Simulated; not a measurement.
Rb₂S built on the antifluorite prototype, relaxed with r2SCAN in a plane-wave code. The symmetry is Fm-3m (No. 225, cubic); a = 7.769 Å in the conventional setting, 39.08 Å³ an atom. S is surrounded by 8 Rb at 3.36 Å; Rb is surrounded by 4 S at 3.36 Å.

The axes x, y and z are those of this cell:
```
CELL_PARAMETERS angstrom
0.00000 3.88448 3.88448
3.88448 0.00000 3.88448
3.88448 3.88448 0.00000
ATOMIC_POSITIONS crystal
S 0.00000 0.00000 0.00000
Rb 0.25000 0.25000 0.25000
Rb 0.75000 0.75000 0.75000
```

Unstrained: PBE gives an indirect gap of 2.015 eV, from X to Γ; the least direct gap is 2.387 eV at Γ. With r2SCAN the valence top lies at X and the conduction bottom at Γ, 2.361 eV higher; the smallest vertical gap, at Γ, is 2.732 eV. The HSE06 gap is indirect, 2.917 eV (X to Γ), below the direct gap of 3.295 eV at Γ. Meshes: PBE 6×6×6, r2SCAN 6×6×6, HSE06 4×4×4. Strains are changes of length per length. After each strain the atoms were relaxed again with r2SCAN within the symmetry that the strain leaves, so tilts or polar shifts that break it weren't tested; points keep the names that they have in the unstrained zone. (Simulation; spin polarisation is off.)

Task: One strain changed the r2SCAN stress by xx +0.97, yy +0.97, zz +0.97, xy +0.21, xz +0.21, yz +0.21 GPa (compression positive) and the gap by +0.092 eV (PBE), +0.090 eV (r2SCAN), +0.105 eV (HSE06). Which kind of strain was it, and roughly how large?

Result: Uniaxial -4.92 % along [111], other directions held. The pattern of the stress gives the kind; the size needs the stiffness, so it is an estimate.

Task: One strain changed the r2SCAN stress by xx +1.91, yy +1.91, zz 0.00 GPa (compression positive) and the gap by +0.091 eV (PBE), +0.098 eV (r2SCAN), +0.108 eV (HSE06). Which kind of strain was it, and roughly how large?

Result: Epitaxial -5.31 % in the xy plane, free normal strain +4.27 %. The pattern of the stress gives the kind; the size needs the stiffness, so it is an estimate.

Task: Apply uniaxial +0.6 % along z, other directions held. How far does the gap move, against the unstrained cell?

Result: PBE: the gap goes from 2.015 to 1.999 eV (-0.016 eV). r2SCAN: the gap goes from 2.361 to 2.346 eV (-0.015 eV). HSE06: the gap goes from 2.917 to 2.899 eV (-0.018 eV). The r2SCAN energy rises by 0.1 meV an atom.

The meshes of the hybrids are coarse, so their gaps aren't converged to the digits shown.

Cost: 15 timed runs behind this (inputs of 3 atoms) took 2.6 to 81 s of wall time each (median 7.2 s), on 2 to 4 threads of Intel Xeon Platinum 8375C (Ice Lake), where recorded. For example: PBE band structure, 2.6 s on 2 threads; PBE single point (3 runs), 2.9 to 3.3 s each on 4 threads; PBE relaxation, 5.7 s on 2 threads; r2SCAN single point (4 runs), 4.7 to 7.6 s each on 2 to 4 threads; r2SCAN relaxation, 14 s on 2 threads; HSE06 single point (4 runs), 62 to 81 s each on 2 to 4 threads. Launch command of the longest: `dft run input.yaml --threads 4 --pin off --max-ram 3686MiB --backend cpu --events-out ev --progress --plain --runs-dir out`. Each time covers all that its run computed. Some hosts were shared, and the program was a development build.
